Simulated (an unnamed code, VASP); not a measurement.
# CeHfZrSnO8: VASP beside the unnamed code

One calculation is typed for both programs; each brings its own data sets. How far apart do they land? Of the first pair: The structure shown is frame 39 of the unnamed code's trajectory.

Calculated with the unnamed code; plane waves, with VASP 6.6.1 beside it; PBE.

## (1) Starting point

The cell holds 96 atoms: 8 Ce, 64 O, 8 Hf, 8 Sn and 8 Zr. Its edges and angles: a = 10.310 Å, b = 10.310 Å, c = 10.310 Å, α = 90.0°, β = 90.0°, γ = 90.0°. Fluorite-type lattice (a = 5.155 A, the mean of the end members), 2 x 2 x 2 cells, metal sites filled at random with 8 Zr, 8 Ce, 8 Hf, 8 Sn; (so at first; earlier steps may have moved the atoms), displaced by a Gaussian of 0.02 A.

## (2) the unnamed code: dynamics, PBE

The unnamed code runs on its default PAW (the set named soft_2) files.

One frame of this run of dynamics is then solved in both programs, so the motion causes no difference.

Contents of input.yaml:

```yaml
crystal:
  lattice:
    - [10.31, 0.0, 0.0]
    - [0.0, 10.31, 0.0]
    - [0.0, 0.0, 10.31]
  atoms:
    - { symbol: Ce, position: [0.99745, 0.99911, 0.00072] }
    - { symbol: O, position: [0.12253, 0.12514, 0.12626] }
    - { symbol: O, position: [0.37653, 0.37549, 0.37567] }
    - { symbol: Hf, position: [0.00047, 0.2494, 0.24768] }
    - { symbol: O, position: [0.12337, 0.37657, 0.37381] }
    - { symbol: O, position: [0.37307, 0.12404, 0.12526] }
    - { symbol: Ce, position: [0.24722, 0.00364, 0.2547] }
    - { symbol: O, position: [0.37176, 0.12429, 0.37382] }
    - { symbol: O, position: [0.12182, 0.37391, 0.12771] }
    - { symbol: Ce, position: [0.24874, 0.24608, 0.00133] }
    - { symbol: O, position: [0.377, 0.37712, 0.12756] }
    - { symbol: O, position: [0.12572, 0.12335, 0.37303] }
    - { symbol: Hf, position: [0.99965, 0.00045, 0.49844] }
    - { symbol: O, position: [0.12398, 0.12164, 0.62212] }
    - { symbol: O, position: [0.37264, 0.37754, 0.87528] }
    - { symbol: Sn, position: [0.00148, 0.25189, 0.74829] }
    - { symbol: O, position: [0.12337, 0.37416, 0.87497] }
    - { symbol: O, position: [0.37682, 0.12621, 0.62446] }
    - { symbol: Sn, position: [0.24793, 0.99957, 0.75201] }
    - { symbol: O, position: [0.36912, 0.12682, 0.87362] }
    - { symbol: O, position: [0.12614, 0.37503, 0.62341] }
    - { symbol: Ce, position: [0.24899, 0.25002, 0.50012] }
    - { symbol: O, position: [0.37523, 0.37288, 0.62609] }
    - { symbol: O, position: [0.12831, 0.1215, 0.87217] }
    - { symbol: Sn, position: [0.00363, 0.49947, 0.00096] }
    - { symbol: O, position: [0.12491, 0.62506, 0.12235] }
    - { symbol: O, position: [0.374, 0.87643, 0.3736] }
    - { symbol: Hf, position: [0.99893, 0.74998, 0.25215] }
    - { symbol: O, position: [0.12706, 0.876, 0.37373] }
    - { symbol: O, position: [0.37787, 0.62833, 0.12563] }
[... 60 atom lines left out ...]
    - { symbol: Zr, position: [0.75029, 0.50111, 0.74443] }
    - { symbol: O, position: [0.87514, 0.62564, 0.87469] }
    - { symbol: O, position: [0.62386, 0.87291, 0.62506] }
    - { symbol: Ce, position: [0.74972, 0.75298, 0.49721] }
    - { symbol: O, position: [0.87471, 0.87623, 0.62472] }
    - { symbol: O, position: [0.62661, 0.62508, 0.87648] }
kpoints:
  mp_grid: { grid: [1, 1, 1] }
hamiltonian:
  xc: pbe
scf:
  occupations: { method: fixed }
output:
  forces: true
  stress: true
md:
  timestep: 1.0
  n_steps: 118
  ensemble: nve
  temperature: 300
  initial_velocities: maxwell_boltzmann
  seed: 3145
```

Launch:

```console
$ dft run input.yaml --threads 4 --pin off --max-ram 8192MiB --backend cpu --events-out ev --progress --plain --runs-dir out
```

Numbers of over 12 decimals in the logs are rounded to 6 here.

The log of the run:

```text
Warning: md: disabling space-group detection — thermal motion breaks the input geometry's symmetry, so no spatial operation reduces the k-mesh or symmetrises the density; time reversal is kept, so that k and −k are solved as one point where they differ and the mesh holds both, and exact exchange and, on two spinor components, a DFT+U term hold to it where the run has them: on two components no moment then forms, and  [...]
Warning: output.stress: scf.convergence.dr2_threshold = 9.6e-8 eV (the default of an md: trajectory) is looser than the 9.6e-9 eV advised for a printed stress (1e-10 eV for each atom of the cell: 96). What an SCF threshold leaves in a stress goes as its square root, and in the free energy as the threshold itself, and one threshold admits the most on a small cell: [figures from the program's tests cut] Set scf.converg [...]
Engine: dft, aarch64-unknown-linux-gnu
Pseudopotentials: kind: paw
Pseudopotential: Ce, paw, valence charge 12, recommended cutoff 420 eV (normal), Ce.paw
Pseudopotential: O, paw, valence charge 6, recommended cutoff 420 eV (normal), O.paw
Pseudopotential: Hf, paw, valence charge 26, recommended cutoff 420 eV (normal), Hf.paw
Pseudopotential: Sn, paw, valence charge 14, recommended cutoff 420 eV (normal), Sn.paw
Pseudopotential: Zr, paw, valence charge 12, recommended cutoff 420 eV (normal), Zr.paw
Functional definition: PBE
  parameter kappa = 0.804
  parameter beta = 0.066725
  exchange = pbe_x(kappa = kappa, mu = beta*pi^2/3)
  correlation = pbe_c(beta = beta)
Crystal: 96 atoms, lattice volume = 1095.913 Å³
Basis set: ecut = 420 eV, 21367 PW (Γ), exchange–correlation on 144×144×144 points (8 copies of the dense FFT grid, shifted against one another)
Bands: 544, of which v1, the nominal top of the filled ones, is band 448 counted from 1 (447 counted from 0)
Symmetry: 1 space group operations
k-points: 1
Non-local potential: Ce, projectors of the file, l = 0: 3, l = 1: 2, l = 2: 2, l = 3: 3
Non-local potential: O, projectors of the file, l = 0: 2, l = 1: 2, l = 2: 1
Non-local potential: Hf, projectors of the file, l = 0: 3, l = 1: 2, l = 2: 2, l = 3: 3
Non-local potential: Sn, projectors of the file, l = 0: 2, l = 1: 2, l = 2: 2, l = 3: 2
Non-local potential: Zr, projectors of the file, l = 0: 3, l = 1: 2, l = 2: 2, l = 3: 2
PAW form: soft (Blöchl's): semilocal exchange-correlation on the pseudo side does not see the compensation charge
PAW one-centre angular grid: Ce, 590 points (default); XC on 64 Gauss nodes
PAW one-centre angular grid: O, 110 points (default); XC on 64 Gauss nodes
PAW one-centre angular grid: Hf, 590 points (default); XC on 64 Gauss nodes
PAW one-centre angular grid: Sn, 590 points (default); XC on 64 Gauss nodes
PAW one-centre angular grid: Zr, 590 points (default); XC on 64 Gauss nodes
Initial density: superposition of atomic densities (neutral atoms: chi_scale 0, normalization atom), corrected by the library's trained network
Initial wavefunctions: pseudopotential atomic-orbital guess
Functional: x = pbe(κ = 0.804, μ = 0.219515), c = pbe(β = 0.066725)
SCF iter   1: F=—  HF=-296462.596323 eV  |F-HF|=—  |Δ(HF+E_count)|=         —  Δρ=6.77e-3  dr2=4.72e-1  ethr=1.77e-3  ⟨swp⟩=4.0  Hψ=1567  notcnv=0  defer=93
preconditioner: auto → Resta (q_TF=auto, 2.638 Å⁻¹)  ε∞=5.9  [insulator: Δε(μ)=1.964 eV  Ē_g=14.969 eV  n_scr=340 (ndim 8)  ℏωp=33.0 eV  f_vac=0.039  ε∞_Penn≈5.9]
SCF iter   2: F=—  HF=-296462.535424 eV  |F-HF|=—  |Δ(HF+E_count)|=   6.09e-2  Δρ=3.36e-3  dr2=8.30e-2  ethr=5.26e-5  ⟨swp⟩=2.0  Hψ=1048  notcnv=0  defer=94
SCF iter   3: F=—  HF=-296462.540382 eV  |F-HF|=—  |Δ(HF+E_count)|=   4.96e-3  Δρ=1.92e-3  dr2=4.50e-2  ethr=9.26e-6  ⟨swp⟩=5.0  Hψ=892  notcnv=0  defer=94
SCF iter   4: F=—  HF=-296462.540216 eV  |F-HF|=—  |Δ(HF+E_count)|=   1.66e-4  Δρ=8.83e-4  dr2=8.71e-3  ethr=5.03e-6  ⟨swp⟩=3.0  Hψ=730  notcnv=0  defer=94
[...]
md step   114: t =   114.00 fs  T =   540.5 K  F+E_penalty+E_count = -296465.49965406 eV  E_kin = 6.637486 eV  conserved = -296458.86216849 eV  P_inst = 17.0558 GPa  (4 SCF iters)
md step   115: t =   115.00 fs  T =   557.6 K  F+E_penalty+E_count = -296465.70997347 eV  E_kin = 6.847175 eV  conserved = -296458.86279825 eV  P_inst = 17.0438 GPa  (4 SCF iters)
md step   116: t =   116.00 fs  T =   572.5 K  F+E_penalty+E_count = -296465.89363373 eV  E_kin = 7.030409 eV  conserved = -296458.86322426 eV  P_inst = 17.0309 GPa  (4 SCF iters)
md step   117: t =   117.00 fs  T =   584.7 K  F+E_penalty+E_count = -296466.04342699 eV  E_kin = 7.179990 eV  conserved = -296458.86343736 eV  P_inst = 17.0175 GPa  (4 SCF iters)
[...]
md step   118: t =   118.00 fs  T =   593.8 K  F+E_penalty+E_count = -296466.15542913 eV  E_kin = 7.291975 eV  conserved = -296458.86345395 eV  P_inst = 17.0038 GPa  (10 SCF iters)
SCF converged after 10 iterations
Free energy (F): -296466.155429 eV
Harris-Foulkes:  -296466.155429 eV  (|F-HF|=1.39e-8)
Internal energy: -296466.155429 eV  (E = F + TS)
E sigma→0 (E₀):  -296466.155429 eV
Fermi energy:    12.780774 eV
--- Per-component energies (eV) ---
  E_band       = -194.446920
  E_kinetic    = 22061.041335
  E_local      = -85323.048136  (includes V_loc(G=0)·N_el)
  E_nonlocal   = -7016.087034
  E_hartree    = 38418.463654
  E_xc         = -13375.301754
  E_vxc        = -12589.091438  (∫ρ·V_xc dr)
  E_paw        = -166104.635212  (= ΣΔE_a)
  E_vpaw       = 5835.661256  (= ΣTr[D̂ρ^β])
  E_aug_tail   = 0.158241  (compensation charges beyond the density's cutoff)
  E_ewald      = -85126.746522
  E_smearing   = -0.000000  (= −TS)
  E_closure    = -0.000000  (closes the sum)
  Σ components = -296466.155429   (vs F -296466.155429, Δ=0.00e0)
--- Forces (eV/Å), atoms counted from 1 ---
  atom   1  Ce     0.20401557    -0.39760327    -0.46670195
  atom   2  O      1.00804131     0.92027825     0.68070161
  atom   3  O      1.08670862     0.01105837     0.16820817
  atom   4  Hf    -0.23417500    -1.89360919    -0.95669534
  atom   5  O     -0.88368547     1.16007037     0.76431077
  atom   6  O     -0.84767393    -1.51295679    -1.59762127
  atom   7  Ce    -0.89922635    -0.49261672    -1.00748921
  atom   8  O     -0.56802075     0.98010800    -0.29760235
  atom   9  O      0.30464700     0.14564142    -0.91760815
  atom  10  Ce    -0.49537451    -0.05034329     0.55166892
  atom  11  O     -0.20112369     0.01412879     0.24463868
  atom  12  O     -1.15436951     0.56241560     0.07999150
  atom  13  Hf    -2.18637995    -1.27547834    -0.29403031
  atom  14  O      1.20283110     0.95227652     1.77332059
  atom  15  O      1.12810230    -0.94681673     0.50039020
  atom  16  Sn    -0.15119519    -0.76105308     0.60108345
  atom  17  O     -0.97856872     0.30262693     0.09062864
  atom  18  O     -0.76513182    -1.00401588    -0.38971054
  atom  19  Sn    -0.29351060    -1.54663573    -0.02269505
  atom  20  O     -0.66659225     0.96676016    -1.09530514
  atom  21  O     -0.02018302     1.01244711    -0.00899625
  atom  22  Ce    -0.21898204     0.30723532     0.48332210
  atom  23  O      0.43744441     0.69537000     0.20969236
  atom  24  O     -0.07865408     0.11044567     0.40114516
[...]
atom  89  O      0.23693817    -0.64093535    -0.04915443
  atom  90  O      0.51422585    -0.85586361     0.39361559
  atom  91  Zr     0.89903028    -0.42658883    -0.04793728
  atom  92  O     -0.14460156     0.05824210     0.18452966
  atom  93  O      0.23181103    -0.22096946    -0.05403807
  atom  94  Ce     0.52588596    -0.25558325    -0.06188884
  atom  95  O      0.14824546     1.11797508     0.34792363
  atom  96  O     -0.27597583     1.31093566     0.64856933
  max |Σ_I F_I| component: 9.66e-5 eV/Å
--- Stress (GPa, compression-positive) ---
       13.637772       0.661404      -0.452800
        0.661404      16.090692      -0.415319
       -0.452800      -0.415319      19.128362
  P = ⅓ Tr σ = 16.2856 GPa (162.856 kbar)
--- MD trajectory: 118 steps, t = 0.0 → 118.0 fs ---
  final state: T = 593.8 K   F+E_penalty+E_count = -296466.15542913 eV   E_kin = 7.291975 eV
  conserved energy: peak-to-peak 9.842e-3 eV (1.025e-4 eV/atom) over 118.0 fs
```

Run time: 27 min. Hardware: 4 threads of Arm Neoverse V1, shared host; peak memory 2.1 GiB.

## (3) VASP: single point, PBE, pair 1

The same cell, functional and mesh now go to VASP, with its own data sets.

Lines of VASP's logs that name or quote its potential files are left out.

Contents of INCAR:

```
SYSTEM = CeHfZrSnO8
PREC = Accurate
ENCUT = 520
EDIFF = 1E-06
NELM = 200
ISMEAR = 0
SIGMA = 0.01
LREAL = Auto
ALGO = Normal
GGA = PE
NBANDS = 456
LASPH = .TRUE.
LORBIT = 11
LWAVE = .FALSE.
LCHARG = .FALSE.
ISIF = 2
GGA_COMPAT = .FALSE.
EFERMI = MIDGAP
LMAXMIX = 6
NCORE = 2
```

Contents of POSCAR:

```
CeHfZrSnO8
1.0
   10.3100000000      0.0000000000      0.0000000000
    0.0000000000     10.3100000000      0.0000000000
    0.0000000000      0.0000000000     10.3100000000
Ce O Hf Sn Zr
8 64 8 8 8
Direct
    0.0036178468      0.9976430650      0.0010475267
    0.2515421920      0.0030455868      0.2501260912
    0.2476333657      0.2503782735      0.9954122211
    0.2529291950      0.2551212415      0.5039282250
    0.2499224054      0.5027061106      0.2452958293
    0.7549563531      0.2450533463      0.0094956353
    0.7519980601      0.0049951503      0.7444422890
    0.7512900097      0.7507274491      0.4940834142
    0.1254704171      0.1351309408      0.1354898157
    0.3819495635      0.3808535403      0.3722114452
    0.1204461688      0.3745004850      0.3749078565
    0.3928903977      0.1183608147      0.1297769156
    0.3913676043      0.1287390883      0.3839282250
    0.1089136760      0.3793695441      0.1185645005
    0.3927934045      0.3699321048      0.1106692532
    0.1009117362      0.1292434530      0.3728806984
    0.1310766246      0.1072162949      0.6251212415
    0.3717070805      0.3923569350      0.8699030068
    0.1145392823      0.3840834142      0.8707565470
    0.3799224054      0.1133462658      0.6388457808
    0.3747914646      0.1226770126      0.8778855480
    0.1229291950      0.3781862270      0.6264209505
    0.3914742968      0.3775072745      0.6257613967
    0.1188457808      0.1307177498      0.8549854510
    0.1169641125      0.6291561591      0.1120562561
    0.3684966052      0.8757613967      0.3886808923
    0.1157710960      0.8640058196      0.3853249273
    0.3723084384      0.6225315228      0.1146556741
    0.3820756547      0.6350727449      0.3849854510
    0.1348302619      0.8664597478      0.1257904947
[... 60 atom lines left out ...]
    0.4983220175      0.9974102813      0.5001260912
    0.7514161009      0.2471677983      0.5033947624
    0.7470999030      0.5044325897      0.2468380213
    0.4990785645      0.4925024248      0.5011833172
    0.4924442289      0.7377788555      0.7499224054
    0.7480989331      0.4995732299      0.7470611057
```

Contents of KPOINTS:

```
Automatic mesh
0
Gamma
1 1 1
0 0 0
```

Potentials, in the order of the species: Ce, O, Hf_pv, Sn_d and Zr_sv (PBE family, release 64).

Launch:

```console
$ mpirun -np 8 vasp_gam
```

The log of the run:

```text
[banner, memory and clock lines left out]
running    8 mpi-ranks, on    1 nodes
[...]
LDA part: xc-table for (Slater+PW92), standard interpolation
 POSCAR, INCAR and KPOINTS ok, starting setup
[...]
entering main loop
       N       E                     dE             d eps       ncg     rms          rms(c)
DAV:   1     0.198543454816E+05    0.19854E+05   -0.32588E+05   912   0.250E+03
DAV:   2     0.471068139667E+04   -0.15144E+05   -0.14426E+05   960   0.814E+02
DAV:   3     0.240476395280E+03   -0.44702E+04   -0.39592E+04   992   0.360E+02
DAV:   4    -0.848790472768E+03   -0.10893E+04   -0.96752E+03  1096   0.160E+02
[...]
DAV: 105    -0.814218586131E+03    0.17604E-05   -0.14797E-05  1136   0.112E-02    0.176E-02
DAV: 106    -0.814218584342E+03    0.17886E-05   -0.22740E-06   720   0.498E-03    0.996E-03
DAV: 107    -0.814218583738E+03    0.60389E-06   -0.36535E-06   760   0.387E-03
   1 F= -.81421858E+03 E0= -.81421858E+03  d E =0.000000E+00
```

From OUTCAR (step 3):

```text
  Total       64.0442167     58.7103200     63.4105282      1.7092732      3.0827013     -2.8072874
  in kB       93.6298883     85.8319608     92.7034629      2.4988839      4.5067766     -4.1041334
  external PRESSURE =      90.7217706 kB  Pullay stress =       0.0000000 kB

 POSITION                                       TOTAL-FORCE (eV/Angst)
 -----------------------------------------------------------------------------------
      0.03730     10.28570      0.01080        -0.624319     -0.245430     -0.135823
      2.59340      0.03140      2.57880         0.698244     -0.686733      1.436884
      2.55310      2.58140     10.26270         0.975442     -0.090084     -0.134160
      2.60770      2.63030      5.19550        -0.600142     -1.494954     -0.349315
      2.57670      5.18290      2.52900        -0.033218      0.261700      0.373938
      7.78360      2.52650      0.09790        -1.186784      1.864606     -0.168557
      7.75310      0.05150      7.67520        -1.091976     -0.763894      0.180641
      7.74580      7.74000      5.09400        -0.654661      0.111087      0.073836
      1.29360      1.39320      1.39690         0.033948     -0.244986     -0.864232
      3.93790      3.92660      3.83750         0.198376     -0.367915     -0.400167
      1.24180      3.86110      3.86530         0.013138      0.249367     -0.118807
      4.05070      1.22030      1.33800        -0.625951     -0.074021      0.267575
      4.03500      1.32730      3.95830        -0.863348      0.219376     -0.230130
[...]
-----------------------------------------------------------------------------------
    total drift:                               -0.007186     -0.039823      0.023028

  FREE ENERGIE OF THE ION-ELECTRON SYSTEM (eV)
  ---------------------------------------------------
  free  energy   TOTEN  =      -814.2185837384 eV

  energy  without entropy=     -814.2185837384  energy(sigma->0) =     -814.21858374

[... 3 further parts left out ...]
[key lines of the parts left out:]
E-fermi :   7.1084
```

This run has no spin polarisation, so a moment on Ce, if there is one, isn't seen. Without U or exact exchange, f electrons of an open shell come out too delocalised.

## (4) Differences

Known differences besides the potentials themselves: fixed occupations in the unnamed code, narrow Gaussian smearing in VASP; the data sets hold 896 valence electrons in the unnamed code (on its default PAW (the set named soft_2) files) and 768 in VASP; the cutoff is 420 eV in the unnamed code and 520 eV in VASP (PREC = Accurate, projectors in real space). Total energies have different zeros and are not compared.

Forces on 10 of the 96 atoms, those with the largest forces and the largest differences (eV/Å; atoms numbered as in POSCAR):

```tsv
atom	unnamed code x, y, z	VASP x, y, z
Ce2	0.712, -0.684, 1.429	0.698, -0.687, 1.437
Ce4	-0.598, -1.477, -0.337	-0.600, -1.495, -0.349
Ce6	-1.182, 1.835, -0.153	-1.187, 1.865, -0.169
O33	0.103, 1.209, 0.963	0.086, 1.299, 1.058
O37	0.073, -0.372, 0.459	0.052, -0.417, 0.614
O40	-0.096, -0.051, -1.115	-0.115, 0.119, -1.065
O51	0.169, -0.603, 0.703	0.088, -0.507, 0.814
Sn81	1.109, -0.979, 0.526	1.143, -1.018, 0.538
Sn84	-0.413, -1.087, -1.587	-0.406, -1.100, -1.628
Zr95	0.540, 1.532, -0.244	0.564, 1.553, -0.253
```

The forces differ by 55 meV/Å r.m.s., which is 9.4 % of the r.m.s. force of 0.590 eV/Å (both taken over all components).

## (5) the unnamed code: dynamics, PBE

One frame of this run of dynamics is then solved in both programs, so the motion causes no difference.

The structure compared here is frame 79 of the unnamed code's trajectory.

This is the run of step 2 again, met here at its other cell.

(Part 1 of 2 ends here.)

[Lines on the potential files, build, host, timing and source positions are cut from VASP's logs without a mark.]

[Logs are printed without paths, hosts, clocks, repeated set-up lines and the standing remarks that a program may print on its own settings, such as how far it seeks lower states.]

[Hosts, paths, dates, database ids (printed as entryN), source tags and the programs' standing remarks are cut or masked in the printed files.]

[VASP runs that did not converge can be left out without a line of their own.]
